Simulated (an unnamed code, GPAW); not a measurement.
## The basis that the transmission of a Bi chain with two Li atoms in line needs

Aim: T(E), conductance and thermopower of a Bi chain with two Li atoms in line, and what cheaper settings cost in accuracy.

Program: GPAW 26.7.0 and the unnamed code. Level of theory: unnamed-code plane waves; Landauer transmission by layers, zero bias, in the first sound run; inputs show where later runs differ. Results are calculated unless marked as measured.

Most raw output is cut from this account.

### Step 1. Set-up

The cell holds 10 atoms: 8 Bi and 2 Li. Cell: a = 9.000 Å, b = 9.000 Å, c = 28.913 Å, α = 90.0°, β = 90.0°, γ = 90.0°. Regions: left lead, 4 atoms (4 Bi); channel, 2 atoms (2 Li); right lead, 4 atoms (4 Bi). Vacuum lies along a and b. The structure is stacked along c, and the current runs across the ab planes.

### Step 2. Plane waves, PBE

A plane-wave run comes first: its basis does not favour the atoms, so it serves as the reference for the orbital bases.

input.yaml reads:

```yaml
crystal:
  lattice:
    - [9.0, 0.0, 0.0]
    - [0.0, 9.0, 0.0]
    - [0.0, 0.0, 28.9128]
  atoms:
    - { symbol: Bi, position: [0.5, 0.5, 0.0501507983] }
    - { symbol: Bi, position: [0.5, 0.5, 0.1504523948] }
    - { symbol: Bi, position: [0.5, 0.5, 0.2507539913] }
    - { symbol: Bi, position: [0.5, 0.5, 0.3510555878] }
    - { symbol: Li, position: [0.5, 0.5, 0.4489845328] }
    - { symbol: Li, position: [0.5, 0.5, 0.5510154672] }
    - { symbol: Bi, position: [0.5, 0.5, 0.6489444122] }
    - { symbol: Bi, position: [0.5, 0.5, 0.7492460087] }
    - { symbol: Bi, position: [0.5, 0.5, 0.8495476052] }
    - { symbol: Bi, position: [0.5, 0.5, 0.9498492017] }
kpoints:
  mp_grid: { grid: [1, 1, 3] }
hamiltonian:
  xc: pbe
scf:
  occupations: { method: fermi_dirac, width: 0.1 }
output:
  transmission:
    leads: [[0, 1]]
    e_range: [-2, 2]
    de: 0.05
    kmesh: [1, 1]
    reduced_basis: true
  write_potential: true
  write_density: true
  volumetric_format: npy
```

Launch:

```sh
dft run input.yaml --threads 2 --pin off --max-ram 4096MiB --backend cpu --events-out ev --progress --plain --runs-dir out
```

Wall time 46 s (2 threads of AMD EPYC 9R45, shared host); peak memory 2.4 GiB; 67 s of CPU time.

Numbers from this step:

```yaml
free_energy: -99571.1148 eV
smearing_term_ts: 0.4551 eV
symmetry_operations: 16
lead_level: 0 eV from the Fermi level
transmission_at_the_fermi_level_one_spin: 0.9745
open_channels_of_the_lead_at_the_fermi_level_one_spin: 3
step_of_the_potential_along_the_lead: 43.2 meV
offset_of_the_lead: 0 Å
```

One spin. The transmission, zone mean by energy, zero at the Fermi level:

```tsv
energy (eV)	transmission, zone mean
-2.00	2.6e-4
-1.85	3.8e-4
-1.70	5.6e-4
-1.60	7.2e-4
-1.45	0.00109
-1.30	0.00171
-1.15	0.00270
-1.05	0.00370
-0.90	0.00613
-0.75	0.0107
-0.60	0.0200
-0.50	0.0321
-0.35	0.0741
-0.20	0.215
-0.05	0.761
0.00	0.974
0.05	0.968
0.20	0.438
0.35	0.223
0.50	0.146
0.60	0.121
0.75	0.100
0.90	0.0896
1.05	0.0847
1.15	0.0834
1.30	0.0837
1.45	0.0855
1.60	0.0870
1.70	0.0862
1.85	0.0874
2.00	0.0976
```

One spin. Table of open channels, zone mean by energy, zero at the Fermi level:

```tsv
energy (eV)	open channels, zone mean
-2.000	1
-1.800	1
-1.600	1
-1.400	3
-1.200	3
-1.000	3
-0.800	3
-0.600	3
-0.400	3
-0.200	3
0.000	3
0.200	3
0.400	3
0.600	3
0.800	3
1.000	3
1.200	3
1.400	3
1.600	3
1.800	1
2.000	1
```

Crystal 0, spin -, k parallel (0, 0); distinct values, listed up to 1.5 1/Å. Table of Im kz of the slowest decaying states by energy, zero at the Fermi level:

```tsv
energy (eV)	decay 1 (Å⁻¹)	decay 2 (Å⁻¹)	decay 3 (Å⁻¹)	decay 4 (Å⁻¹)
-2.00	0.349	1.19	1.32	1.36
-1.85	0.298	1.17	1.31	1.35
-1.70	0.235	1.15	1.29	1.34
-1.50	0.0982	1.13	1.27	1.32
-1.35	1.11	1.25	1.31	1.35
-1.20	1.09	1.24	1.29	1.34
-1.05	1.08	1.22	1.28	1.32
-0.90	1.06	1.21	1.26	1.31
-0.70	1.03	1.18	1.25	1.29
-0.55	1.01	1.17	1.23	1.27
-0.40	0.991	1.15	1.22	1.25
-0.25	0.970	1.13	1.20	1.24
-0.10	0.949	1.11	1.19	1.22
0.00	0.934	1.10	1.18	1.21
0.10	0.920	1.09	1.17	1.20
0.25	0.897	1.07	1.15	1.18
0.40	0.875	1.05	1.14	1.16
0.55	0.851	1.03	1.12	1.14
0.70	0.827	1.01	1.11	1.13
0.90	0.794	0.986	1.09	1.10
1.05	0.768	0.965	1.07	1.08
1.20	0.741	0.944	1.05	1.06
1.35	0.713	0.923	1.03	1.04
1.50	0.684	0.901	1.02	1.02
1.70	0.643	0.870	0.993	0.997
1.85	0.0738	0.611	0.847	0.975
2.00	0.123	0.577	0.823	0.955
```

Crystal 0, spin -, k parallel (0, 0). The Re kz of states that move upwards by energy, zero at the Fermi level:

```tsv
energy (eV)	channel 1 (Å⁻¹)	channel 2 = channel 3 (Å⁻¹)
-2.00	-0.824	-
-1.85	-0.810	-
-1.70	-0.797	-
-1.60	-0.788	-
-1.45	-0.775	0.0428
-1.30	-0.762	0.191
-1.15	-0.749	0.268
-1.05	-0.741	0.309
-0.90	-0.729	0.363
-0.75	-0.717	0.410
-0.60	-0.705	0.453
-0.50	-0.697	0.480
-0.35	-0.685	0.519
-0.20	-0.674	0.555
-0.05	-0.662	0.590
0.00	-0.658	0.601
0.05	-0.655	0.613
0.20	-0.643	0.646
0.35	-0.632	0.678
0.50	-0.621	0.710
0.60	-0.614	0.731
0.75	-0.603	0.762
0.90	-0.592	0.794
1.05	-0.581	0.827
1.15	-0.574	0.849
1.30	-0.564	0.884
1.45	-0.553	0.923
1.60	-0.542	0.969
1.70	-0.535	1.01
1.85	-0.525	-
2.00	-0.515	-
```

The electrostatic potential energy of an electron (with the applied field's), less the Fermi level, planar mean oscillates, so the rows of the table below give means over windows of 2.89 Å about each position, cut where the curve ends. Its maxima inside the range that stand out by 2 % of the span (Å: eV): 2.9: 4.26, 5.8: 4.18, 8.7: 4.23, 11.6: 3.77, 14.5: 3.40, 17.3: 3.77, 20.2: 4.23, 23.1: 4.18, 26.0: 4.26. Its minima: 1.4: 1.55, 4.3: 1.56, 7.2: 1.47, 10.1: 1.40, 13.0: 2.71, 15.9: 2.71, 18.8: 1.40, 21.7: 1.47, 24.6: 1.56, 27.5: 1.55.

Electrostatic potential energy of an electron (with the applied field's), less the Fermi level, planar mean against z; means over each step:

```tsv
z (Å)	electrostatic potential energy of an electron (with the applied field's), less the Fermi level, planar mean (eV)
1.45	3.09
4.33	3.09
7.22	3.02
10.11	2.90
13.00	3.22
15.89	3.22
18.78	2.90
21.67	3.02
24.56	3.09
27.45	3.03
```

The valence density, planar mean oscillates, so the rows of the table below give means over windows of 2.89 Å about each position, cut where the curve ends. Its maxima inside the range that stand out by 2 % of the span (Å: e/Å³): 1.4: 0.144, 4.3: 0.145, 7.2: 0.144, 10.1: 0.145, 13.0: 0.0444, 15.9: 0.0444, 18.8: 0.145, 21.7: 0.144, 24.6: 0.145, 27.5: 0.144. Its minima: 2.9: 0.0159, 5.8: 0.0154, 8.7: 0.0167, 12.3: 0.00494, 15.0: 0.00401, 16.6: 0.00494, 20.2: 0.0167, 23.1: 0.0154, 26.0: 0.0159.

The valence density, planar mean by z; means over each step:

```tsv
z (Å)	valence density, planar mean (e/Å³)
1.45	0.0640
4.33	0.0641
7.22	0.0639
10.11	0.0642
13.00	0.0129
15.89	0.0129
18.78	0.0642
21.67	0.0639
24.56	0.0641
27.45	0.0663
```

T at the Fermi level is 0.974; the potential still steps by 43.2 meV from one lead period to the next, more than the program accepts for a lead, so the cell is too short for a firm reference, and the program's own error estimates apply.

### Step 3. GPAW, dzp

Localised orbitals split the wire into layers that couple to their neighbours alone, which is what the Green's function method needs; double zeta with polarisation is the usual level for numbers.

This step: GPAW LCAO, PAW setups; Landauer transmission from Green's functions with principal layers (ASE), zero bias (GPAW 26.7.0).

run.py reads:

```python
import json
import numpy as np
from ase import Atoms
from ase.transport.calculators import TransportCalculator
from gpaw import GPAW, FermiDirac
from gpaw.lcao.tools import get_lcao_hamiltonian
from scipy.linalg import eigh

# The junction with lead layers at both ends, along the third cell vector
device = Atoms(
    ['Bi', 'Bi', 'Bi', 'Bi', 'Li', 'Li', 'Bi', 'Bi', 'Bi', 'Bi'],
    positions=[
        [4.50000, 4.50000, 1.45000],
        [4.50000, 4.50000, 4.35000],
        [4.50000, 4.50000, 7.25000],
        [4.50000, 4.50000, 10.15000],
        [4.50000, 4.50000, 12.98140],
        [4.50000, 4.50000, 15.93140],
        [4.50000, 4.50000, 18.76280],
        [4.50000, 4.50000, 21.66280],
        [4.50000, 4.50000, 24.56280],
        [4.50000, 4.50000, 27.46280]],
    cell=[[9.0, 0.0, 0.0], [0.0, 9.0, 0.0], [0.0, 0.0, 28.9128]],
    pbc=True)

# One principal layer of the lead: the first 2 atoms of the device
lead = Atoms(
    ['Bi', 'Bi'],
    positions=[
        [4.50000, 4.50000, 1.45000],
        [4.50000, 4.50000, 4.35000]],
    cell=[[9.0, 0.0, 0.0], [0.0, 9.0, 0.0], [0.0, 0.0, 5.8]],
    pbc=True)

settings = dict(mode='lcao', basis='dzp', xc='PBE', h=0.2,
                occupations=FermiDirac(0.1), maxiter=250,
                mixer=dict(beta=0.1, nmaxold=8, weight=100.0),
                convergence=dict(density=0.0001))
energies = np.arange(-2, 2 + 1e-9, 0.05)
eta = 0.0001
n1, n2 = 1, 1
# k and -k transmit alike, so half of the mesh across the current serves
mesh = [(i, j) for i in range(n1) for j in range(n2) if (i, j) <= (-i % n1, -j % n2)]
weights = np.array([1 if (i, j) == (-i % n1, -j % n2) else 2 for i, j in mesh]) / (n1 * n2)

# [... helper functions left out ...]
fermi_lead = ground_state(lead, (1, 1, 19), 'lead.txt')
fermi_device = ground_state(device, (1, 1, 3), 'device.txt')
# [... loop over the mesh left out, but for ...]
        # Shift the lead onto the potential of the device's first layer
        shift = ((H[:, 0, 0] - H0[:, 0, 0]) / S0[0, 0]).real.mean()
# [...]
kT = 8.617333e-5 * 200
bias = [0.1, 0.2, 0.5, 1.0, 1.5, 2.0]
# [... integrals and printing left out ...]
```

Launch:

```sh
OMP_NUM_THREADS=1 OPENBLAS_NUM_THREADS=2 python run.py
```

Numbers from this step:

| Item | Value |
| --- | --- |
| conductance | 0.9541 G₀ |
| thermopower | 2.058 μV/K |
| largest coupling past the next principal layer | 5.83e-6 eV |
| largest misfit of the first principal layer | 0.09106 eV |
| shift that aligns the lead | 0.007965 eV |
| basis functions of the junction | 194 |
| basis functions of a principal layer | 46 |
| transmission at the Fermi level (one spin) | 0.9943 |

One spin. Table of transmission, zone mean by energy, zero at the Fermi level:

```tsv
energy (eV)	transmission, zone mean
-2.00	2.2e-4
-1.85	3.5e-4
-1.70	5.7e-4
-1.60	7.9e-4
-1.45	0.00128
-1.30	0.00210
-1.15	0.00350
-1.05	0.00500
-0.90	0.00877
-0.75	0.0161
-0.60	0.0319
-0.50	0.0531
-0.35	0.129
-0.20	0.375
-0.05	0.946
0.00	0.994
0.05	0.893
0.20	0.470
0.35	0.276
0.50	0.194
0.60	0.164
0.75	0.137
0.90	0.123
1.05	0.115
1.15	0.113
1.30	0.113
1.45	0.116
1.60	0.121
1.70	0.126
1.85	0.136
2.00	0.149
```

Not self-consistent under bias; the bias window is split evenly. Table of current through one cell, from the zero-bias transmission by bias:

```tsv
bias (V)	current through one cell, from the zero-bias transmission (μA)
0.100	7.22
0.200	13.6
0.500	25.4
1.000	33.1
1.500	36.9
2.000	39.5
```

Table of transmission of the three most open eigenchannels by energy, zero at the Fermi level:

```tsv
energy (eV)	channel 1	channel 2 = channel 3
-2.000	2.2e-4	0
-1.800	4.1e-4	0
-1.600	7.9e-4	0
-1.400	0.00150	7.9e-7
-1.200	0.00294	5.9e-6
-1.000	0.00598	1.0e-5
-0.800	0.0130	1.6e-5
-0.600	0.0318	2.7e-5
-0.400	0.0939	4.7e-5
-0.200	0.375	7.8e-5
0.000	0.994	1.1e-4
0.200	0.470	1.4e-4
0.400	0.241	1.5e-4
0.600	0.163	1.5e-4
0.800	0.131	1.5e-4
1.000	0.117	1.5e-4
1.200	0.112	1.4e-4
1.400	0.114	1.2e-4
1.600	0.121	7.3e-5
1.800	0.132	2.3e-11
2.000	0.149	0
```

At the Fermi level T is 0.994 against 0.974 in plane waves. Couplings past the next layer reach 5.8e-6 eV, small enough to drop; the matrix elements of the cell's first layer differ from the bulk lead's by up to 0.091 eV. That layer keeps its own values in the calculation, and only beyond it is the lead taken as perfect. The Fermi levels of lead and junction count from different zeros of potential, one for each periodic cell; with both set to zero, the small remaining shift is what aligns them. Without spin-orbit coupling, which is large for these atoms, channel counts and T are those of the scalar-relativistic bands. By hand: G = 0.9541 × 77.48 μS = 73.9 μS, a resistance of 13.5 kΩ; at 0.1 V a linear junction would pass 7.39 μA, and the integral over the bias window gives 7.22 μA. Mott's formula, S = -(π²/3)(k_B²T/e) d ln T/dE, has the prefactor 4.89 μV/K·eV at 200 K; T = 0.9459 at -0.05 eV and 0.8927 at 0.05 eV give a slope of -0.579 per eV and S = 2.83 μV/K, beside 2.06 μV/K from the thermal integral, which interpolates the same grid.

### Step 4. GPAW, szp: basis = "szp(dzp)"

One radial function a shell plus polarisation makes the matrices smaller; the question is what that costs.

run.py: that of step 3 with these lines changed.

```diff
@@ -34,3 +34,3 @@
 
-settings = dict(mode='lcao', basis='dzp', xc='PBE', h=0.2,
+settings = dict(mode='lcao', basis='szp(dzp)', xc='PBE', h=0.2,
                 occupations=FermiDirac(0.1), maxiter=250,
```

Numbers from this step:

| Property | Result |
| --- | --- |
| conductance | 0.9420 G₀ |
| thermopower | 5.793 μV/K |
| largest coupling past the next principal layer | 5.79e-6 eV |
| largest misfit of the first principal layer | 0.09605 eV |
| shift that aligns the lead | 0.01884 eV |
| basis functions of the junction | 120 |
| basis functions of a principal layer | 28 |
| transmission at the Fermi level (one spin) | 0.9759 |

One spin. Transmission, zone mean against energy, zero at the Fermi level:

```tsv
energy (eV)	transmission, zone mean
-2.00	1.9e-4
-1.85	3.1e-4
-1.70	5.1e-4
-1.60	7.2e-4
-1.45	0.00119
-1.30	0.00200
-1.15	0.00341
-1.05	0.00493
-0.90	0.00882
-0.75	0.0166
-0.60	0.0336
-0.50	0.0569
-0.35	0.142
-0.20	0.424
-0.05	0.980
0.00	0.976
0.05	0.848
0.20	0.451
0.35	0.274
0.50	0.197
0.60	0.169
0.75	0.144
0.90	0.131
1.05	0.125
1.15	0.124
1.30	0.124
1.45	0.129
1.60	0.136
1.70	0.142
1.85	0.154
2.00	0.170
```

Not self-consistent under bias; the bias window is split evenly. The current through one cell, from the zero-bias transmission by bias:

```tsv
bias (V)	current through one cell, from the zero-bias transmission (μA)
0.100	7.15
0.200	13.5
0.500	25.7
1.000	33.7
1.500	37.5
2.000	40.3
```

Table of transmission of the three most open eigenchannels by energy, zero at the Fermi level:

```tsv
energy (eV)	channel 1	channel 2 = channel 3
-2.000	1.9e-4	0
-1.800	3.7e-4	0
-1.600	7.2e-4	0
-1.400	0.00141	1.2e-6
-1.200	0.00283	6.3e-6
-1.000	0.00593	1.1e-5
-0.800	0.0133	1.8e-5
-0.600	0.0335	2.9e-5
-0.400	0.103	5.1e-5
-0.200	0.424	8.7e-5
0.000	0.976	1.3e-4
0.200	0.450	1.6e-4
0.400	0.242	1.7e-4
0.600	0.169	1.7e-4
0.800	0.139	1.7e-4
1.000	0.126	1.7e-4
1.200	0.123	1.7e-4
1.400	0.127	1.4e-4
1.600	0.135	7.9e-5
1.800	0.150	5.2e-7
2.000	0.170	0
```

The conductance, 0.942 G₀, lies 1.3 % below that of the dzp run.

### Step 5. Minimal basis

The minimal basis is the cheapest rung: no second zeta and no polarisation.

run.py: that of step 4 with these lines changed.

```diff
@@ -34,3 +34,3 @@
 
-settings = dict(mode='lcao', basis='szp(dzp)', xc='PBE', h=0.2,
+settings = dict(mode='lcao', basis='sz(dzp)', xc='PBE', h=0.2,
                 occupations=FermiDirac(0.1), maxiter=250,
```

Numbers from this step:

- conductance: 0.9914 G₀
- largest coupling past the next principal layer: 5.43e-6 eV
- largest misfit of the first principal layer: 0.1094 eV
- shift that aligns the lead: 0.007498 eV
- basis functions of the junction: 74
- basis functions of a principal layer: 18
- transmission at the Fermi level (one spin): 0.9952

One spin. The transmission, zone mean by energy, zero at the Fermi level:

```tsv
energy (eV)	transmission, zone mean
-2.00	0.00293
-1.85	0.00463
-1.70	0.00731
-1.60	0.00993
-1.45	0.0158
-1.30	0.0254
-1.15	0.0414
-1.05	0.0578
-0.90	0.0972
-0.75	0.166
-0.60	0.287
-0.50	0.410
-0.35	0.655
-0.20	0.896
-0.05	0.998
0.00	0.995
0.05	0.978
0.20	0.885
0.35	0.783
0.50	0.703
0.60	0.663
0.75	0.621
0.90	0.596
1.05	0.586
1.15	0.585
1.30	0.593
1.45	0.610
1.60	0.635
1.70	0.655
1.85	0.691
2.00	0.732
```

The conductance, 0.991 G₀, lies 3.9 % above that of the dzp run.

### Step 6. LDA in the dzp basis: xc = "LDA"

Back in the dzp basis, the functional changes from PBE to LDA, to set the spread between functionals beside that between bases.

run.py: that of step 5 with these lines changed.

```diff
@@ -34,3 +34,3 @@
 
-settings = dict(mode='lcao', basis='sz(dzp)', xc='PBE', h=0.2,
+settings = dict(mode='lcao', basis='dzp', xc='LDA', h=0.2,
                 occupations=FermiDirac(0.1), maxiter=250,
```

Numbers from this step:

| Item | Value |
| --- | --- |
| conductance | 0.9518 G₀ |
| thermopower | -2.258 μV/K |
| largest coupling past the next principal layer | 5.86e-6 eV |
| largest misfit of the first principal layer | 0.08466 eV |
| shift that aligns the lead | 0.01738 eV |
| basis functions of the junction | 194 |
| basis functions of a principal layer | 46 |
| transmission at the Fermi level (one spin) | 0.9979 |

The conductance, 0.952 G₀, lies 0.2 % below that of the dzp run.

### Step 7. The ladder

The runs compared:

```tsv
no.	run	conductance (G₀)
1	dzp	0.9541
2	szp	0.9420
3	sz	0.9914
4	dzp LDA	0.9518
```

### Step 8. The levels side by side

The curves are compared point by point over the common energies.

This step: comparison of transmission over codes and levels (GPAW 26.7.0).

Ladder, by row:

```tsv
step	code	T at the Fermi level (sum over the listed spins)	conductance (G0)	r.m.s. T(E) from the first	wall time (s)	peak memory (GiB)	threads
pw-pbe	unnamed code	0.9745	-	0	45.57	2.387	2
dzp	GPAW	0.9943	0.9541	0.0568	-	-	2
szp	GPAW	0.9759	0.942	0.07253	-	-	2
sz	GPAW	0.9952	0.9914	0.4189	-	-	2
dzp-LDA	GPAW	0.9979	0.9518	0.04162	-	-	2
```

Table of transmission, zone mean, sum over the listed spins by energy, zero at the Fermi level:

```tsv
energy (eV)	pw-pbe	dzp	szp	sz	dzp-LDA
-2.000	2.6e-4	2.2e-4	1.9e-4	0.00293	1.5e-4
-1.800	4.3e-4	4.1e-4	3.7e-4	0.00539	2.9e-4
-1.600	7.2e-4	7.9e-4	7.2e-4	0.00993	5.8e-4
-1.400	0.00126	0.00150	0.00141	0.0185	0.00115
-1.200	0.00231	0.00295	0.00285	0.0351	0.00232
-1.000	0.00436	0.00600	0.00596	0.0686	0.00483
-0.800	0.00881	0.0131	0.0134	0.139	0.0107
-0.600	0.0200	0.0319	0.0336	0.287	0.0264
-0.400	0.0550	0.0940	0.103	0.567	0.0781
-0.200	0.215	0.375	0.424	0.896	0.315
-0.050	0.761	0.946	0.980	0.998	0.891
0.000	0.974	0.994	0.976	0.995	0.998
0.200	0.438	0.470	0.451	0.885	0.488
0.400	0.190	0.241	0.242	0.754	0.242
0.600	0.121	0.164	0.169	0.663	0.162
0.800	0.0958	0.131	0.139	0.611	0.129
1.000	0.0858	0.117	0.127	0.588	0.115
1.200	0.0833	0.113	0.123	0.587	0.110
1.400	0.0848	0.114	0.127	0.603	0.111
1.600	0.0870	0.121	0.136	0.635	0.117
1.800	0.0847	0.132	0.150	0.678	0.128
2.000	0.0976	0.149	0.170	0.732	0.144
```

### Step 9. Mixing 0.02, smearing 0.05: beta = 0.02, nmaxold = 12, width = 0.05 and xc = "RPBE"

Mixing changes the road to self-consistency, not its end. The mixing history changes the road to self-consistency, not its end. Smearing helps the SCF of a metal converge, but it blurs occupations at band edges near the Fermi level. The functional moves levels against the Fermi level.

This step: GPAW LCAO, PAW setups; Landauer transmission from Green's functions with principal layers (ASE), zero bias (GPAW 26.7.0).

run.py: that of step 6 with these lines changed.

```diff
@@ -34,5 +34,5 @@
 
-settings = dict(mode='lcao', basis='dzp', xc='LDA', h=0.2,
-                occupations=FermiDirac(0.1), maxiter=250,
-                mixer=dict(beta=0.1, nmaxold=8, weight=100.0),
+settings = dict(mode='lcao', basis='dzp', xc='RPBE', h=0.2,
+                occupations=FermiDirac(0.05), maxiter=250,
+                mixer=dict(beta=0.02, nmaxold=12, weight=100.0),
                 convergence=dict(density=0.0001))
```

Numbers from this step:

| Property | Result |
| --- | --- |
| conductance | 0.9537 G₀ |
| thermopower | 1.668 μV/K |
| largest coupling past the next principal layer | 5.82e-6 eV |
| largest misfit of the first principal layer | 0.08841 eV |
| shift that aligns the lead | 0.002976 eV |
| transmission at the Fermi level (one spin) | 0.9954 |

[end of part 1 of 2]

[Logs are printed without paths, hosts, clocks, repeated set-up lines and the standing remarks that a program may print on its own settings, such as how far it seeks lower states.]

[Hosts, paths, dates, database ids (printed as entryN), source tags and the programs' standing remarks are cut or masked in the printed files.]
